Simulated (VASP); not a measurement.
# MgSe (P6_3mc) in VASP: relaxation of cell and atoms with PBE

Aim: the relaxation of cell and atoms of MgSe with PBE.

Program: VASP 6.6.1. These are calculated values, not measurements. Logs are shortened: lines on timing, memory, paths and dates and some standing lists are left out, and cuts for length are marked.

## (1) The structure

The structure is hexagonal, space group P6_3mc (No. 186). The conventional cell has a = 4.180 Å, b = 4.180 Å, c = 6.750 Å, α = 90.00°, β = 90.00°, γ = 120.00°. Around Mg (site symmetry 3m) lie 4 Se at 2.53 to 2.56 Å. Se (site symmetry 3m) has 4 Mg at 2.53 to 2.56 Å as nearest neighbours.

The cell was built by a generator and needn't be a form met in nature.

## (2) Relaxation of cell and atoms, PBE

INCAR

```
SYSTEM = MgSe
PREC = Normal
ENCUT = 520
EDIFF = 1E-4
ISMEAR = 0
SIGMA = 0.15
LREAL = .False.
LASPH = .True.
NELM = 60
ALGO = Fast
ISIF = 3
LWAVE = .False.
LCHARG = .False.
GGA = PE
IBRION = 2
NSW = 24
EDIFFG = -0.08
```

KPOINTS

```
regular mesh
0
Gamma
  4 4 3
  0 0 0
```

POSCAR

```
MgSe
1.0
    4.1800000000      0.0000000000      0.0000000000
   -2.0900000000      3.6199861900      0.0000000000
    0.0000000000      0.0000000000      6.7500000000
Mg Se
2 2
Direct
    0.6666666700      0.3333333300      0.5000000000
    0.3333333300      0.6666666700      0.0000000000
    0.6666666700      0.3333333300      0.8750000000
    0.3333333300      0.6666666700      0.3750000000
```

Potentials or basis: VASP PAW PBE potentials, release 64 (Mg, Se).

Run with:

```console
> cat potpaw_PBE.64/Mg/POTCAR potpaw_PBE.64/Se/POTCAR > POTCAR
> mpirun -np 1 vasp_std > vasp.out
```

OUTCAR:

```text
SYSTEM = MgSe
   PREC = Normal
   ENCUT = 520
   EDIFF = 1E-4
   ISMEAR = 0
   LREAL = .False.
   LASPH = .True.
   NELM = 60
   ISIF = 3
   GGA = PE
   IBRION = 2
   NSW = 24
   EDIFFG = -0.08

 ion  position               nearest neighbor table
   1  0.667  0.333  0.500-   3 2.53   4 2.56   4 2.56   4 2.56
   2  0.333  0.667  0.000-   4 2.53   3 2.56   3 2.56   3 2.56
   3  0.667  0.333  0.875-   1 2.53   2 2.56   2 2.56   2 2.56
   4  0.333  0.667  0.375-   2 2.53   1 2.56   1 2.56   1 2.56

  LATTYP: Found a hexagonal cell.
 ALAT       =     4.1800000000
 C/A-ratio  =     1.6148325359

  Lattice vectors:

 A1 = (   4.1800000000,   0.0000000000,   0.0000000000)
 A2 = (  -2.0900000000,   3.6199861900,   0.0000000000)
 A3 = (   0.0000000000,   0.0000000000,   6.7500000000)

Analysis of symmetry for initial positions (statically):
=====================================================================
 Subroutine PRICEL returns:
 Original cell was already a primitive cell.

 Routine SETGRP: Setting up the symmetry group for a
 hexagonal supercell.

 Subroutine GETGRP returns: Found 12 space group operations
 (whereof  6 operations were pure point group operations)
 out of a pool of 24 trial point group operations.

The static configuration has the point symmetry C_3v.
 The point group associated with its full space group is C_6v.

Analysis of symmetry for dynamics (positions and initial velocities):
=====================================================================
 Subroutine PRICEL returns:
 Original cell was already a primitive cell.

 Routine SETGRP: Setting up the symmetry group for a
 hexagonal supercell.

 Subroutine GETGRP returns: Found 12 space group operations
 (whereof  6 operations were pure point group operations)
 out of a pool of 24 trial point group operations.

The dynamic configuration has the point symmetry C_3v.
 The point group associated with its full space group is C_6v.

 Subroutine INISYM returns: Found 12 space group operations
 (whereof  6 operations are pure point group operations),
 and found     1 'primitive' translations

----------------------------------------------------------------------------------------

                                     Primitive cell

  volume of cell :     102.1379

  direct lattice vectors                    reciprocal lattice vectors
     4.180000000  0.000000000  0.000000000     0.239234450  0.138122074  0.000000000
    -2.090000000  3.619986190  0.000000000     0.000000000  0.276244148  0.000000000
     0.000000000  0.000000000  6.750000000     0.000000000  0.000000000  0.148148148

  length of vectors
     4.180000000  4.180000002  6.750000000     0.276244148  0.276244148  0.148148148

  position of ions in fractional coordinates (direct lattice)
     0.666666670  0.333333330  0.500000000
     0.333333330  0.666666670  0.000000000
     0.666666670  0.333333330  0.875000000
     0.333333330  0.666666670  0.375000000

  ion indices of the primitive-cell ions
   primitive index   ion index
                 1           1
                 2           2
                 3           3
                 4           4

----------------------------------------------------------------------------------------

 KPOINTS: regular mesh

Automatic generation of k-mesh.
 Grid dimensions read from file:
 generate k-points for:    4    4    3

 Generating k-lattice:

  Cartesian coordinates                     Fractional coordinates (reciprocal lattice)
     0.059808612  0.034530518  0.000000000     0.250000000  0.000000000  0.000000000
[... 61 lines left out ...]
     AMIX     =   0.40;   BMIX     =  1.00
     AMIX_MAG =   1.60;   BMIX_MAG =  1.00
  volume/ion in A,a.u.               =      25.53       172.32
  Fermi-wavevector in a.u.,A,eV,Ry     =   0.882509  1.667700 10.596520  0.778822
  Thomas-Fermi vector in A             =   2.003150
   LORBIT       =      0    0 simple, 1 ext, 2 COOP (PROOUT), +10 PAW based schemes
   GGA     = PE    functional components
   LHFCALC =     F    Hartree Fock is set to
   AEXX    =    0.0000 exact exchange contribution
   IVDW    =     0    specifies the selected vdW correction
   LEPSILON=     F    determine dielectric tensor
   LRPA    =     F    only Hartree local field effects (RPA)
 conjugate gradient relaxation of ions
 non-spin polarized calculation
 RMM-DIIS sequential band-by-band and
 Gauss-broadening in eV      SIGMA  =   0.15
  energy-cutoff  :      520.00
  volume of cell :      102.14
 maximum number of plane-waves:      2773
   NGX = 15   NGY = 15   NGZ = 25

--------------------------------------- Ionic step        1  -------------------------------------------

 number of electron      15.9999994 magnetization

 Free energy of the ion-electron system (eV)
  ---------------------------------------------------
  ext. energy  EPLUGINS =         0.00000000
  ---------------------------------------------------
  free energy    TOTEN  =       -14.99155666 eV

  energy without entropy =      -14.99155666  energy(sigma->0) =      -14.99155666

------------------------ aborting loop because EDIFF is reached ----------------------------------------

  FORCE on cell =-STRESS in cart. coord.  units (eV):
  Direction    XX          YY          ZZ          XY          YZ          ZX
  --------------------------------------------------------------------------------------
  -------------------------------------------------------------------------------------
  Total        1.5481823      1.5481823      1.9587738      0.0000000      0.0000000      0.0000000
  in kB       24.2854248     24.2854248     30.7261328      0.0000000      0.0000000      0.0000000
  external PRESSURE =      26.4323275 kB  Pullay stress =       0.0000000 kB

 VOLUME and BASIS-vectors are now :
 -----------------------------------------------------------------------------
  energy-cutoff  :      520.00
  volume of cell :      102.14
      direct lattice vectors                 reciprocal lattice vectors
     4.180000000  0.000000000  0.000000000     0.239234450  0.138122074  0.000000000
    -2.090000000  3.619986190  0.000000000     0.000000000  0.276244148  0.000000000
     0.000000000  0.000000000  6.750000000     0.000000000  0.000000000  0.148148148

 POSITION                                       TOTAL-FORCE (eV/Angst)
 -----------------------------------------------------------------------------------
      2.09000      1.20666      3.37500         0.000000     -0.000000     -0.139657
     -0.00000      2.41332      0.00000        -0.000000      0.000000     -0.139657
      2.09000      1.20666      5.90625         0.000000     -0.000000      0.139657
     -0.00000      2.41332      2.53125        -0.000000      0.000000      0.139657
 -----------------------------------------------------------------------------------
    total drift:                               -0.000008      0.000004      0.000679

  FREE ENERGIE OF THE ION-ELECTRON SYSTEM (eV)
  ---------------------------------------------------
  free  energy   TOTEN  =       -14.9915566644 eV

  energy  without entropy=      -14.9915566644  energy(sigma->0) =      -14.99155666

--------------------------------------- Ionic step        2  -------------------------------------------

 number of electron      15.9999999 magnetization

 Free energy of the ion-electron system (eV)
  ---------------------------------------------------
  ext. energy  EPLUGINS =         0.00000000
  ---------------------------------------------------
  free energy    TOTEN  =       -15.03827831 eV

  energy without entropy =      -15.03827831  energy(sigma->0) =      -15.03827831

 E-fermi :   1.1740     XC(G=0):  -8.0554

 val. band max:        0.5276892945   @ k =   0.0000   0.0000   0.0000
 cond. band min:       3.0721935691   @ k =   0.0000   0.0000   0.0000
 fundamental gap:      2.5445042746
 Fermi energy:         1.1740430106

 k-point     1 :       0.0000    0.0000    0.0000
  band No.  band energies     occupation
      1     -11.0193      2.00000
      2     -10.4873      2.00000
      3      -2.6029      2.00000
      4       0.0865      2.00000
      5       0.0865      2.00000
      6       0.5033      2.00000
      7       0.5033      2.00000
      8       0.5277      2.00000
      9       3.0722      0.00000
     10       4.4082      0.00000
     11       7.3078      0.00000
     12       7.3080      0.00000
[... 91 lines left out ...]
 k-point     8 :       0.2500    0.2500    0.3333
  band No.  band energies     occupation
      1     -10.4675      2.00000
      2     -10.3718      2.00000
      3      -2.2086      2.00000
      4      -2.1076      2.00000
      5      -1.1187      2.00000
      6      -0.7600      2.00000
      7      -0.4580      2.00000
      8       0.0316      2.00000
      9       5.3939      0.00000
     10       5.5527      0.00000
     11       6.7558      0.00000
     12       6.8061      0.00000

------------------------ aborting loop because EDIFF is reached ----------------------------------------

  FORCE on cell =-STRESS in cart. coord.  units (eV):
  Direction    XX          YY          ZZ          XY          YZ          ZX
  --------------------------------------------------------------------------------------
  -------------------------------------------------------------------------------------
  Total       -0.0642687     -0.0642687     -0.2585941      0.0000000      0.0000000     -0.0000000
  in kB       -0.9491043     -0.9491043     -3.8188522      0.0000000      0.0000000     -0.0000000
  external PRESSURE =      -1.9056869 kB  Pullay stress =       0.0000000 kB

 VOLUME and BASIS-vectors are now :
 -----------------------------------------------------------------------------
  energy-cutoff  :      520.00
  volume of cell :      108.49
      direct lattice vectors                 reciprocal lattice vectors
     4.258049401  0.000000000  0.000000000     0.234849319  0.135590317  0.000000000
    -2.129024700  3.687578954  0.000000000     0.000000000  0.271180634  0.000000000
     0.000000000  0.000000000  6.909462755     0.000000000 -0.000000000  0.144729053

 POSITION                                       TOTAL-FORCE (eV/Angst)
 -----------------------------------------------------------------------------------
      2.12902      1.22919      3.44783         0.000000      0.000000     -0.021519
     -0.00000      2.45839      6.90257         0.000000     -0.000000     -0.021519
      2.12902      1.22919      6.05268        -0.000000      0.000000      0.021519
     -0.00000      2.45839      2.59795         0.000000     -0.000000      0.021519
 -----------------------------------------------------------------------------------
    total drift:                               -0.000008      0.000004      0.002842

  FREE ENERGIE OF THE ION-ELECTRON SYSTEM (eV)
  ---------------------------------------------------
  free  energy   TOTEN  =       -15.0382783080 eV

  energy  without entropy=      -15.0382783080  energy(sigma->0) =      -15.03827831

 reached required accuracy - stopping structural energy minimisation
```

It took 18 s on 1 thread of Intel Xeon Platinum 8259CL at 2.50GHz (Skylake/Cascade Lake), shared host; peak memory 0.16 GiB.

What came out:

```
Free energy                            : -15.0383 eV
Relaxed volume                         : 27.12 Å³/atom
Relaxed cell                           : a = 4.258 Å, b = 4.258 Å, c = 6.909 Å, α = 90.00°, β = 90.00°, γ = 120.00°
Space group after relaxing (to 0.05 Å) : P6_3mc (No. 186)
Energy gained by relaxing              : 11.7 meV/atom
Ionic steps                            : 2
Pressure after relaxing                : -0.2 GPa
Largest force after relaxing           : 0.022 eV/Å
Band gap on the k mesh                 : 2.54 eV, direct
```

Forces in eV/Å, atoms in the order of the input:
```
Mg   0.000  0.000 -0.022
Mg   0.000  0.000 -0.022
Se   0.000  0.000  0.022
Se   0.000  0.000  0.022
```

Step by step:
```csv
step,energy change (eV),largest force (eV/Å),pressure (GPa),volume (Å³)
1,0.0000,0.1397,2.64,102.14
2,-0.0467,0.0215,-0.19,108.49
```

Final structure:
```yaml
crystal:
  lattice:
    - [4.25805, 0.00000, 0.00000]
    - [-2.12902, 3.68758, 0.00000]
    - [0.00000, 0.00000, 6.90946]
  atoms:
    - { symbol: Mg, position: [0.66667, 0.33333, 0.49900] }
    - { symbol: Mg, position: [0.33333, 0.66667, 0.99900] }
    - { symbol: Se, position: [0.66667, 0.33333, 0.87600] }
    - { symbol: Se, position: [0.33333, 0.66667, 0.37600] }
```

Caveat: the k mesh is coarse (spacing up to 0.43 Å⁻¹), so the values aren't converged; the relaxation stopped at a loose force limit of 0.08 eV/Å, so its end isn't a converged minimum.
